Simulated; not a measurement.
# The MXene Ta3N2: bands and core levels

Wanted: the XPS lines and the band structure of the MXene Ta3N2.

Calculated with an electronic-structure code; DFT, PBE, plane-wave PAW, default files, scalar-relativistic, in the first sound run; inputs show where later runs differ.

**1. Set-up**

The cell holds 5 atoms: 3 Ta and 2 N. Cell: a = 3.120 Å, b = 3.120 Å, c = 19.800 Å, α = 90.0°, β = 90.0°, γ = 120.0°. It derives from Ta3N2. How the cell was made: MXene sheet; termination: bare; lattice typed at the start. Regions: L1, 1 atom (1 Ta); L2, 1 atom (1 N); L3, 1 atom (1 Ta); in, 1 atom (1 N); rest, 1 atom (1 Ta). Vacuum lies along c.

**2. Relaxing the atoms**

The cut or typed positions aren't at rest, and spectra shift with geometry, so the relaxation comes first.

input.yaml

```yaml
crystal:
  lattice:
    - [3.12, 0.0, 0.0]
    - [-1.56, 2.7019992598, 0.0]
    - [0.0, 0.0, 19.8]
  atoms:
    - { symbol: Ta, position: [0.333333333, 0.666666667, 0.621212121], spin: 0.6 }
    - { symbol: "N", position: [0.0, 0.0, 0.560606061] }
    - { symbol: Ta, position: [0.666666667, 0.333333333, 0.5], spin: 0.6 }
    - { symbol: "N", position: [0.333333333, 0.666666667, 0.439393939] }
    - { symbol: Ta, position: [0.0, 0.0, 0.378787879], spin: 0.6 }
magnetization:
  spin_polarized: true
kpoints:
  mp_grid: { grid: [12, 12, 1] }
scf:
  occupations: { method: fermi_dirac, width: 0.05 }
  n_extra_bands: 8
hamiltonian:
  xc: pbe
  pseudopotentials: { kind: paw }
output:
  forces: true
  write_potential: true
  volumetric_format: []
relax:
  f_tol: 0.03
  max_steps: 45
  cell: { fix: [c, alpha, beta] }
```

On the command line:

```bash
$ dft run input.yaml --threads 4 --pin off --max-ram 12288MiB --backend cpu --events-out ev --progress --plain --runs-dir out
```

Numbers of over 12 decimals in the logs are rounded to 6 here.

Log:

```text
scf.n_extra_bands = 8 over 25 filled bands (N_el = 49.0): the run solves 33 bands
Engine: dft, x86_64-unknown-linux-gnu
Pseudopotentials: kind: paw
Pseudopotential: Ta, paw, valence charge 13, recommended cutoff 420 eV (normal), Ta.paw
Pseudopotential: N, paw, valence charge 5, recommended cutoff 420 eV (normal), N.paw
Functional definition: PBE
  parameter kappa = 0.804
  parameter beta = 0.066725
  exchange = pbe_x(kappa = kappa, mu = beta*pi^2/3)
  correlation = pbe_c(beta = beta)
Crystal: 5 atoms, lattice volume = 166.919 Å³
Basis set: ecut = 420 eV, 3223 PW (Γ), exchange–correlation on 48×48×270 points (8 copies of the dense FFT grid, shifted against one another)
Bands: 33, of which v1, the nominal top of the filled ones, is band 25 counted from 1 (24 counted from 0)
Symmetry: 12 space group operations
Space group: P-3m1 (ITA 164), of the structure as read, at distance tolerance 5.5e-5 Å
Magnetic group: BNS 164.85 (UNI 1315), of the structure as read, at distance tolerance 5.5e-5 Å
k-points: 19 of 144
Non-local potential: Ta, projectors of the file, l = 0: 3, l = 1: 2, l = 2: 2, l = 3: 1
Non-local potential: N, projectors of the file, l = 0: 2, l = 1: 2, l = 2: 1
PAW form: soft (Blöchl's): semilocal exchange-correlation on the pseudo side does not see the compensation charge
PAW one-centre angular grid: Ta, 590 points (default); XC on 64 Gauss nodes
PAW one-centre angular grid: N, 110 points (default); XC on 64 Gauss nodes
Initial density: superposition of atomic densities (neutral atoms: chi_scale 0, normalization atom)
Starting moments: Σ|m| = 1.8 μB on 3 of 5 sites
Initial wavefunctions: pseudopotential atomic-orbital guess
Functional: x = pbe(κ = 0.804, μ = 0.219515), c = pbe(β = 0.066725)
SCF iter   1: F=—  HF=-30569.645894 eV  |F-HF|=—  |Δ(HF+E_count)|=         —  Δρ=4.34e-2 (↑4.34e-2 ↓4.06e-2)  dr2=1.92e1  dr2_m=6.40e-2  M=0.878 μB ∫|m|=0.887 μB  β_m=0.30  ethr=3.10e-3  ⟨swp⟩=8.8  Hψ=6560  notcnv=0  defer=2
Mixer restart at iter 1: flushing history
preconditioner: auto → LDOS  [metal: Δε(μ)=0.032 eV  Ē_g=10.322 eV  σ=0.050 eV  W_gap=0.16  n_scr=14 (ndim 8)  ℏωp=14.4 eV  f_vac=0.539  D(μ)=3.92/eV (n_scr^D=12)]
spin=Collinear: LDOS preconditioning applied to the charge; magnetization (m = ρ↑ − ρ↓) channel mixes plain (no charge-response kernel on spin).
SCF iter   2: F=—  HF=-30567.231964 eV  |F-HF|=—  |Δ(HF+E_count)|=    2.41e0  Δρ=2.90e-2 (↑2.90e-2 ↓2.69e-2)  dr2=8.88e0  dr2_m=4.58e-2  M=0.658 μB ∫|m|=0.683 μB  β_m=0.60  ethr=3.10e-3  ⟨swp⟩=2.8  Hψ=2263  notcnv=0  defer=62
SCF iter   3: F=—  HF=-30565.476544 eV  |F-HF|=—  |Δ(HF+E_count)|=    1.76e0  Δρ=4.22e-3 (↑4.18e-3 ↓4.22e-3)  dr2=6.64e-2  dr2_m=6.13e-3  M=0.164 μB ∫|m|=0.202 μB  β_m=0.73  ethr=3.10e-3  ⟨swp⟩=4.8  Hψ=3186  notcnv=0  defer=61
SCF iter   4: F=—  HF=-30565.520484 eV  |F-HF|=—  |Δ(HF+E_count)|=         —  Δρ=1.68e-3 (↑1.68e-3 ↓1.18e-3)  dr2=8.13e-3  dr2_m=1.73e-3  M=0.033 μB ∫|m|=0.050 μB  β_m=0.73  ethr=1.36e-4  ⟨swp⟩=4.3  Hψ=2884  notcnv=0  defer=51
SCF iter   5: F=—  HF=-30565.521448 eV  |F-HF|=—  |Δ(HF+E_count)|=   9.65e-4  Δρ=4.35e-4 (↑3.44e-4 ↓4.35e-4)  dr2=3.86e-4  dr2_m=1.78e-4  M=0.012 μB ∫|m|=0.020 μB  β_m=0.80  ethr=1.66e-5  ⟨swp⟩=2.8  Hψ=2404  notcnv=0  defer=51
SCF iter   6: F=—  HF=-30565.521714 eV  |F-HF|=—  |Δ(HF+E_count)|=   2.66e-4  Δρ=1.67e-4 (↑1.67e-4 ↓1.45e-4)  dr2=4.89e-5  dr2_m=2.82e-5  M=0.005 μB ∫|m|=0.009 μB  β_m=0.90  ethr=7.87e-7  ⟨swp⟩=2.7  Hψ=2212  notcnv=0  defer=51
SCF iter   7: F=—  HF=-30565.521782 eV  |F-HF|=—  |Δ(HF+E_count)|=   6.83e-5  Δρ=3.81e-5 (↑2.80e-5 ↓3.81e-5)  dr2=8.29e-6  dr2_m=9.07e-7  M=0.001 μB ∫|m|=0.002 μB  β_m=0.86  ethr=9.98e-8  ⟨swp⟩=2.9  Hψ=2320  notcnv=0  defer=51
SCF iter   8: F=—  HF=-30565.521785 eV  |F-HF|=—  |Δ(HF+E_count)|=   2.20e-6  Δρ=8.45e-6 (↑8.45e-6 ↓7.35e-6)  dr2=1.62e-7  dr2_m=6.37e-8  M=0.000 μB ∫|m|=0.001 μB  β_m=0.88  ethr=1.69e-8  ⟨swp⟩=3.0  Hψ=2374  notcnv=0  defer=51
SCF iter   9: F=—  HF=-30565.521785 eV  |F-HF|=—  |Δ(HF+E_count)|=   3.10e-7  Δρ=1.92e-6 (↑1.92e-6 ↓1.87e-6)  dr2=6.30e-9  dr2_m=4.38e-9  M=0.000 μB ∫|m|=0.000 μB  β_m=0.90  ethr=3.32e-10  ⟨swp⟩=3.1  Hψ=2485  notcnv=0  defer=51
SCF iter  10: F=—  HF=-30565.521785 eV  |F-HF|=—  |Δ(HF+E_count)|=   1.91e-8  Δρ=6.00e-7 (↑5.73e-7 ↓6.00e-7)  dr2=3.06e-10  dr2_m=4.64e-10  M=0.000 μB ∫|m|=0.000 μB  β_m=0.95  ethr=1.29e-11  ⟨swp⟩=3.2  Hψ=2617  notcnv=0  defer=51
SCF iter  11: F=-30565.521785 eV  HF=-30565.521785 eV  |F-HF|=0.00e0  |Δ(HF+E_count)|=   2.24e-9  Δρ=1.68e-7 (↑1.68e-7 ↓1.26e-7)  dr2=4.33e-11  dr2_m=2.63e-11  M=0.000 μB ∫|m|=0.000 μB  ethr=1.00e-12  ⟨swp⟩=6.9  Hψ=8080  notcnv=0
WARN: the starting moments were not kept: the SCF closed with an absolute magnetisation of 1.4e-5 μB, where they sum to 1.8 μB in size (3 sites). That is at most 0.1 of that sum. Measured as dr2_m measures the in/out step, that magnetisation stands 1.1e-11 eV from none, at or under the dr2_threshold of 1.0e-7 eV: it is no larger than a step whose dr2_m would equal this threshold. The system may hold no moment; this S [...]
SCF 1 converged in 11 iterations: F = -30565.521785 eV  dr2 = 4.33e-11
  greatest PAW one-centre occupation: 0.999 electrons in one spin orbital (limit 2), on the Ta atom at site 2 (counted from 0), in its partial waves of l = 0
relax step   1: F+E_penalty+E_count = -30565.52178492 eV  Δ(F+E_penalty+E_count) = +0.000e0 eV  max|allowed force component| = 8.443e-1 eV/Å  Δτ_max = 0.0000 Å  P = +0.580 GPa  Ω = 166.919 Å³  fix = [c, alpha, beta]  reactions: c +4.920 GPa  (11 SCF iters, accepted)
Crystal: 5 atoms, lattice volume = 157.877 Å³
Basis set: ecut = 420 eV, 3067 PW (Γ), exchange–correlation on 48×48×270 points (8 copies of the dense FFT grid, shifted against one another)
Initial density: handed on by an earlier stage of this run
Starting moments: Σ|m| = 1.8 μB on 3 of 5 sites; this step starts from the density that it was given
Initial wavefunctions: those handed on with the density
iter 1 solved again at ethr=2.13e-3 eV; its pass at ethr=3.10e-3 eV (dr2=1.04e0 eV) is discarded
SCF iter   1: F=—  HF=-30565.747503 eV  |F-HF|=—  |Δ(HF+E_count)|=         —  Δρ=8.24e-3 (↑5.74e-3 ↓8.24e-3)  dr2=1.05e0  dr2_m=1.86e-2  M=0.022 μB ∫|m|=0.060 μB  β_m=0.30  ethr=2.13e-3  ⟨swp⟩=1.0  Hψ=8466  notcnv=0
preconditioner: auto → LDOS  [metal: Δε(μ)=0.086 eV  Ē_g=8.831 eV  σ=0.050 eV  W_gap=0.36  n_scr=14 (ndim 8)  ℏωp=14.8 eV  f_vac=0.526  D(μ)=2.84/eV (n_scr^D=10)]
spin=Collinear: LDOS preconditioning applied to the charge; magnetization (m = ρ↑ − ρ↓) channel mixes plain (no charge-response kernel on spin).
[...]
relax step   7: F+E_penalty+E_count = -30565.71271827 eV  Δ(F+E_penalty+E_count) = +4.491e-3 eV  max|allowed force component| = 2.928e-3 eV/Å  Δτ_max = 0.0000 Å  P = -0.037 GPa  Ω = 160.196 Å³  fix = [c, alpha, beta]  reactions: c -0.005 GPa  stress off target by 5.34e-2 GPa on what of the cell is left free  SCF on the basis re-selected at this cell (its energy is not comparable with the rows above)  (9 SCF iters)
[...]
relax step   8: F+E_penalty+E_count = -30565.71279380 eV  Δ(F+E_penalty+E_count) = -7.553e-5 eV  max|allowed force component| = 3.820e-5 eV/Å  Δτ_max = 0.0005 Å  P = -0.000 GPa  Ω = 160.123 Å³  energy of the carried Pulay correction = +6.321e-5 eV  fix = [c, alpha, beta]  reactions: c +0.001 GPa  (7 SCF iters, dr2 threshold 7.14e-9 eV, accepted)
iter 1 solved again at ethr=2.95e-7 eV; its pass at ethr=3.10e-3 eV (dr2=1.45e-4 eV) is discarded
SCF iter   1: F=—  HF=-30565.712620 eV  |F-HF|=—  |Δ(HF+E_count)|=         —  Δρ=1.15e-6 (↑1.12e-6 ↓1.15e-6)  dr2=2.09e-9  dr2_m=2.21e-11  M=0.000 μB ∫|m|=0.000 μB  β_m=0.65  ethr=2.95e-7  ⟨swp⟩=5.3  Hψ=10880  notcnv=0
eigensolver tolerance schedule: the retry pair's looser diagonalisation over-reported the residual by 69371.08 of it (diagonalisation noise at an unbounded share of the residual, at the tolerance the schedule requests for it); recorded, not acted on — ethr = c·dr2/N_el stays at c = 1.0e-1
preconditioner: auto → none  [insulator: Δε(μ)=0.189 eV  Ē_g=8.958 eV  σ=0.050 eV  W_gap=0.52  n_scr=14 (ndim 8)  ℏωp=14.7 eV  f_vac=0.529  D(μ)=3.12/eV (n_scr^D=10)  ε∞_Penn≈3.7]
SCF iter   2: F=—  HF=-30565.712724 eV  |F-HF|=—  |Δ(HF+E_count)|=   1.04e-4  Δρ=7.64e-7 (↑7.61e-7 ↓7.64e-7)  dr2=5.98e-9  dr2_m=7.02e-12  M=0.000 μB ∫|m|=0.000 μB  β_m=0.30  ethr=4.26e-12  ⟨swp⟩=5.8  Hψ=4622  notcnv=0
SCF iter   3: F=—  HF=-30565.712724 eV  |F-HF|=—  |Δ(HF+E_count)|=   1.59e-9  Δρ=5.59e-7 (↑5.58e-7 ↓5.59e-7)  dr2=1.44e-9  dr2_m=9.11e-12  M=0.000 μB ∫|m|=0.000 μB  β_m=0.29  ethr=4.26e-12  ⟨swp⟩=2.1  Hψ=2008  notcnv=0
SCF iter   4: F=—  HF=-30565.712724 eV  |F-HF|=—  |Δ(HF+E_count)|=  1.42e-10  Δρ=4.22e-7 (↑4.20e-7 ↓4.22e-7)  dr2=4.25e-10  dr2_m=6.58e-12  M=0.000 μB ∫|m|=0.000 μB  β_m=0.45  ethr=2.94e-12  ⟨swp⟩=2.2  Hψ=1505  notcnv=0
SCF iter   5: F=—  HF=-30565.712724 eV  |F-HF|=—  |Δ(HF+E_count)|=  1.31e-10  Δρ=1.75e-7 (↑1.71e-7 ↓1.75e-7)  dr2=4.85e-11  dr2_m=2.45e-12  M=0.000 μB ∫|m|=0.000 μB  β_m=0.47  ethr=1.00e-12  ⟨swp⟩=2.8  Hψ=2437  notcnv=0
SCF iter   6: F=—  HF=-30565.712724 eV  |F-HF|=—  |Δ(HF+E_count)|=  1.38e-10  Δρ=8.75e-8 (↑8.44e-8 ↓8.75e-8)  dr2=1.13e-10  dr2_m=5.48e-13  M=0.000 μB ∫|m|=0.000 μB  β_m=0.50  ethr=1.00e-12  ⟨swp⟩=1.4  Hψ=1353  notcnv=0
SCF iter   7: F=-30565.712724 eV  HF=-30565.712724 eV  |F-HF|=7.28e-12  |Δ(HF+E_count)|=  1.46e-11  Δρ=3.57e-8 (↑3.36e-8 ↓3.57e-8)  dr2=1.47e-11  dr2_m=1.90e-13  M=0.000 μB ∫|m|=0.000 μB  ethr=1.00e-12  ⟨swp⟩=8.9  Hψ=7165  notcnv=0
the starting moments were not kept: the SCF closed with an absolute magnetisation of 1.6e-6 μB, where they sum to 1.8 μB in size (3 sites). That is at most 0.1 of that sum. Measured as dr2_m measures the in/out step, that magnetisation stands 1.5e-13 eV from none, at or under the dr2_threshold of 5.0e-11 eV: it is no larger than a step whose dr2_m would equal this threshold.
SCF 9 converged in 7 iterations: F = -30565.712724 eV  dr2 = 1.47e-11
relax step   9: F+E_penalty+E_count = -30565.71272403 eV  Δ(F+E_penalty+E_count) = +6.977e-5 eV  max|allowed force component| = 4.405e-5 eV/Å  Δτ_max = 0.0000 Å  P = -0.001 GPa  Ω = 160.123 Å³  fix = [c, alpha, beta]  reactions: c +0.001 GPa  stress off target by 1.27e-3 GPa on what of the cell is left free  SCF on the basis re-selected at this cell (its energy is not comparable with the rows above)  (7 SCF iters)
basis re-selected at this cell: Δ(F+E_penalty+E_count) = +6.977e-5 eV, ΔP = -0.000 GPa vs the last step (what re-selecting the basis moved, of the pressure what is left beyond the Pulay correction that the steps carried, after the strain that the cell walked since its last selection, with what the two solves' SCF thresholds leave and, on support functions, any second-order correction that the steps lacked; it is no m [...]
WARN: The output density's exchange-correlation potential varies sharply where the density is thin. Do not read a vacuum level from v_tot or v_xc, or from such a field of the output density. On a cell that repeats whose density bears no net charge and no dipole along the vacuum's axis use v_es (v_loc + v_h of the components); under efield.dipole_correction with no amplitude use v_es + v_field, which holds any externa [...]
SCF converged after 7 iterations
Magnetization: 0.0000 μB (24.5000 up, 24.5000 down)
Absolute magnetization: 0.0000 μB (∫|ρ↑−ρ↓|, with the PAW one-centre terms)
Spin contamination: 0.0000 ħ² per cell (⟨S²⟩ above its minimum at these occupations)
Per-site moments (μB) at R_I (Å): [(1.1776537704130959e-7, 0.891266), (7.128970096181317e-8, 0.891266), (1.3557807208275355e-7, 0.902887), (7.128970099065396e-8, 0.891266), (1.1776537692116639e-7, 0.891266)]
Free energy (F): -30565.712724 eV
Harris-Foulkes:  -30565.712724 eV  (|F-HF|=7.28e-12)
Internal energy: -30565.688562 eV  (E = F + TS)
E sigma→0 (E₀):  -30565.700643 eV
Entropy (-TS):   -0.024162 eV (-4.832 meV/atom)
Fermi energy:    5.013934 eV
--- Per-component energies (eV) ---
  E_band       = -981.613845
  E_kinetic    = 1362.739799
  E_local      = -39351.916392  (includes V_loc(G=0)·N_el)
  E_nonlocal   = 133.118204
  E_hartree    = 19008.436328
  E_xc         = -775.559639
  E_vxc        = -765.026634  (∫ρ·V_xc dr)
  E_paw        = -25444.507381  (= ΣΔE_a)
  E_vpaw       = -377.401739  (= ΣTr[D̂ρ^β])
  E_aug_tail   = 0.000684  (compensation charges beyond the density's cutoff)
  E_ewald      = 14501.999836
  E_smearing   = -0.024162  (= −TS)
  E_closure    = -0.000000  (closes the sum)
  Σ components = -30565.712724   (vs F -30565.712724, Δ=0.00e0)
--- Forces (eV/Å), atoms counted from 1 ---
  atom   1  Ta     0.00000000     0.00000000     0.00004405
  atom   2  N      0.00000000    -0.00000000     0.00003323
  atom   3  Ta     0.00000000     0.00000000     0.00000000
  atom   4  N      0.00000000     0.00000000    -0.00003323
  atom   5  Ta    -0.00000000    -0.00000000    -0.00004405
  max |Σ_I F_I| component: 4.63e-17 eV/Å
--- Stress (GPa, compression-positive) ---
       -0.001273       0.000000       0.000000
        0.000000      -0.001273      -0.000000
        0.000000      -0.000000       0.000825
  P = ⅓ Tr σ = -0.0006 GPa (-0.006 kbar)
--- Band table (eV; the first three rows and the last of 38) ---
  k-point 0 ↑: bands = [... 21 lower, 3.5611, 3.5611, 3.5855, 3.6218, 4.6037, 5.6149, 5.6149, 5.7298, ... 4 higher]
  k-point 1 ↑: bands = [... 21 lower, 3.0482, 3.4168, 3.7545, 3.9098, 4.7999, 5.1284, 5.4853, 6.0724, ... 4 higher]
  k-point 2 ↑: bands = [... 21 lower, 2.7417, 3.2051, 4.3100, 4.3151, 4.5654, 5.4107, 5.7639, 5.9917, ... 4 higher]
  k-point 18 ↓: bands = [... 21 lower, 3.8731, 3.9679, 3.9679, 5.4519, 5.4519, 5.9090, 7.1136, 7.1136, ... 4 higher]
--- Relaxed structure (7 steps of the walk, 7 accepted, 2 SCFs on fresh bases) ---
  F+E_penalty+E_count = -30565.71272403 eV   max|allowed force component| = 4.405e-5 eV/Å   (the final SCF, on the basis selected at the relaxed cell)
  cell:  # Å, volume = 160.1226 Å³
    - [3.055824, 0, 0]
    - [-1.527912, 2.646422, 0]
    - [0, 0, 19.8]
  atoms:
    - { symbol: Ta, position: [0.333333, 0.666667, 0.628421] }
    - { symbol: N, position: [-4.142618634710297e-17, -1.70234197095482e-17, 0.565428] }
    - { symbol: Ta, position: [0.666667, 0.333333, 0.500000] }
    - { symbol: N, position: [0.333333, 0.666667, 0.434572] }
    - { symbol: Ta, position: [-4.425166677114573e-17, -1.702341970954217e-17, 0.371579] }
```

Run time: 34 s. Hardware: 4 threads of Intel Xeon Platinum 8488C (Sapphire Rapids), shared host; peak memory 0.73 GiB; 1.8 min of CPU time.

Step by step:

```tsv
step	energy less that of the first step (eV)	largest force component (eV/Å)	pressure (GPa)	volume (Å³)
1	0.0000	0.8443	0.58	166.92
2	-0.1701	0.4539	-0.10	157.88
3	-0.1936	0.1422	-0.23	160.23
4	-0.1949	0.0823	0.45	159.79
5	-0.1952	0.0364	-0.10	160.29
6	-0.1954	0.0032	0.01	160.20
7*	-0.1909	0.0029	-0.04	160.20
8	-0.1910	0.0000	0.00	160.12
9*	-0.1909	0.0000	0.00	160.12
```

Relaxation steps marked * repeat the geometry before them on a plane-wave basis chosen anew for their cell, so energy and pressure can jump there.

The run keeps the 12 symmetry operations that it works with, so distortions that break them were not tested.

```tsv
cell as run	before	after	change
a (Å)	3.120	3.056	-2.1 %
b (Å)	3.120	3.056	-2.1 %
```

The atoms that moved most (Å, along periodic axes as changes of fractional coordinates times the final cell, across vacuum about the mean position):

```tsv
atom	dx	dy	dz	length
Ta1	0.000	0.000	0.143	0.143
Ta5	0.000	0.000	-0.143	0.143
N2	0.000	0.000	0.095	0.095
N4	0.000	0.000	-0.095	0.095
```

The relaxed structure:

```cif
data_structure
_symmetry_space_group_name_H-M 'P 1'
_symmetry_Int_Tables_number 1
_cell_length_a 3.0558
_cell_length_b 3.0558
_cell_length_c 19.8000
_cell_angle_alpha 90.000
_cell_angle_beta 90.000
_cell_angle_gamma 120.000
_cell_volume 160.12
loop_
_atom_site_label
_atom_site_type_symbol
_atom_site_fract_x
_atom_site_fract_y
_atom_site_fract_z
_atom_site_occupancy
Ta1 Ta 0.33333 0.66667 0.62842 1
N2 N 0.00000 0.00000 0.56543 1
Ta3 Ta 0.66667 0.33333 0.50000 1
N4 N 0.33333 0.66667 0.43457 1
Ta5 Ta 0.00000 0.00000 0.37158 1
```

Numbers from this step:

| Item | Value |
| --- | --- |
| free energy | -30565.7127 eV |
| energy at zero smearing | -30565.7006 eV |
| smearing term TS | 0.02416 eV |
| Fermi energy | 5.014 eV |
| symmetry operations | 12 |
| pressure | -5.74e-4 GPa |
| work function, upper face | 4.889 eV |
| work function, lower face | 4.889 eV |

The relaxation ends with a largest force component of 4.4e-5 eV/Å. No moment survives the cycle: this start ends non-magnetic.

(Continued in part 2 of 5.)

[Logs are printed without paths, hosts, clocks, repeated set-up lines and the standing remarks that a program may print on its own settings, such as how far it seeks lower states.]

[Hosts, paths, dates, database ids (printed as entryN), source tags and the programs' standing remarks are cut or masked in the printed files.]

[Maps of the electrostatic potential energy from the program leave out the sawtooth potential of an applied field or a dipole correction, so their vacuum need not be flat; work functions include it.]
